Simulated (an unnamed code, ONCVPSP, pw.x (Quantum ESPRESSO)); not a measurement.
## Equation-of-state test of one ONCV potential (N)

- Element: nitrogen (N)
- Generator: ONCVPSP 4.0.1
- Type: optimised norm-conserving Vanderbilt (ONCV)
- Functional: LDA (Perdew-Wang 92)
- Relativity: scalar-relativistic
- Frozen core: [He]
- Valence charge: 5
- Reference configuration: 2s2 2p2.5 (charge +0.5)
- Partial waves: 2s: rc 1.15 bohr, ncon 4, nbas 8, qcut 7.3 1/bohr, local; 2p: rc 1.40 bohr, ncon 4, nbas 9, qcut 10.5 1/bohr, 2 projectors, debl 3.9 Ha; d scattering state at 0.19 Ha: rc 1.15 bohr, ncon 4, nbas 8, qcut 8.1 1/bohr, 2 projectors, debl 3 Ha
- Local potential: the s channel
- Core correction: Teter function fitted to the true core (icmod 2), fcfact 0.65

Crystal test: bcc N in pw.x 7.5, no spin, 18³ k-points, Fermi–Dirac smearing 0.01 Ry, cutoffs 105/420 Ry. The reference is all-electron LAPW (unnamed code) with the same functional, mesh and smearing; V0 and B0 come from Birch–Murnaghan fits to the pressures at five volumes. Errors are pseudo minus all-electron; Δ is the rms difference of the E(V) curves that follow from these fits, minima aligned, over ±6 % about the mean V0. Mesh and smearing are coarse, so the numbers serve the comparison and aren't converged zero-temperature values; the lattice is a test structure that the element need not adopt. Spin polarisation is left out.

All-electron: a0 = 2.375 Å (V0 = 6.70 Å³/atom), B0 = 230.7 GPa.

Task: How far does the potential miss the all-electron equation of state?

Result: mean pressure error (GPa): -0.64; a0 (Å): 2.373; a0 error (%): -0.09; B0 error (%): +0.1; Δ (meV/atom): 0.9.

```tsv
V (Å³/atom)	P all-electron (GPa)	P pseudo (GPa)
6.367	12.97	12.21
6.534	6.03	5.33
6.702	-0.11	-0.74
6.870	-5.52	-6.10
7.037	-10.30	-10.83
```

Task: At the middle volume, how do free energy and pressure move when the wave cutoff is lowered (ecutrho kept at four times it)?

Result:

```
cutoff (Ry)  shift of F (meV/atom)  shift of P (GPa)
         47                 +630.3            -52.61
         63                  +90.9            -11.64
         84                   +4.9             -1.06
```

Input at the middle volume:

```
&control
  calculation='scf', prefix='x', pseudo_dir='./', outdir='./tmp', tstress=.true., disk_io='none'
/
&system
  ibrav=0, nat=1, ntyp=1, ecutwfc=105, ecutrho=420, nbnd=9,
  occupations='smearing', smearing='fd', degauss=0.01
/
&electrons
  conv_thr=1e-09, mixing_beta=0.4, electron_maxstep=70
/
ATOMIC_SPECIES
N 1.0 N.UPF
CELL_PARAMETERS angstrom
  -1.18772203 1.18772203 1.18772203
  1.18772203 -1.18772203 1.18772203
  1.18772203 1.18772203 -1.18772203
ATOMIC_POSITIONS crystal
N 0.0000 0.0000 0.0000
K_POINTS automatic
18 18 18 0 0 0
```

```bash
pw.x < N.scf.in > N.scf.out
```

Lines of the output:

```
Message from routine setup:
     using ibrav=0 with symmetry is DISCOURAGED, use correct ibrav instead
     lattice parameter (alat)  =       3.8875  a.u.
     unit-cell volume          =      45.2273 (a.u.)^3
     number of electrons       =         5.00
     number of Kohn-Sham states=            9
     kinetic-energy cutoff     =     105.0000  Ry
     charge density cutoff     =     420.0000  Ry
     scf convergence threshold =      1.0E-09
     Exchange-correlation= SLA  PW   NOGX NOGC
     number of k points=   195  Fermi-Dirac smearing, width (Ry)=  0.0100
     iteration #  1     ecut=   105.00 Ry     beta= 0.40
     total energy              =     -21.00021773 Ry
     estimated scf accuracy    <       0.03633608 Ry
     iteration #  2     ecut=   105.00 Ry     beta= 0.40
     total energy              =     -20.99848250 Ry
     estimated scf accuracy    <       0.00604941 Ry
     iteration #  3     ecut=   105.00 Ry     beta= 0.40
     total energy              =     -20.99945993 Ry
     estimated scf accuracy    <       0.00001181 Ry
     iteration #  4     ecut=   105.00 Ry     beta= 0.40
     total energy              =     -20.99946494 Ry
     estimated scf accuracy    <       0.00000138 Ry
     iteration #  5     ecut=   105.00 Ry     beta= 0.40
     total energy              =     -20.99946519 Ry
     estimated scf accuracy    <       0.00000001 Ry
     iteration #  6     ecut=   105.00 Ry     beta= 0.40
     the Fermi energy is     9.8908 ev
!    total energy              =     -20.99946519 Ry
     estimated scf accuracy    <          7.9E-11 Ry
     smearing contrib. (-TS)   =      -0.00224292 Ry
     The total energy is F=E-TS. E is the sum of the following terms:
     one-electron contribution =       4.01761564 Ry
     hartree contribution      =       1.52405111 Ry
     xc contribution           =      -6.27110584 Ry
     ewald contribution        =     -20.26778318 Ry
     convergence has been achieved in   6 iterations
          total   stress  (Ry/bohr**3)                   (kbar)     P=       -7.39
     Message from routine punch:
     Nothing written, as per user request (disk_io='none')
```

The run at the middle volume (195 k-points, 6 iterations) took about 27 s on one core of a shared host (Intel(R) Xeon(R) Processor @ 2.60GHz, 24 threads, 32 GiB, load 21).
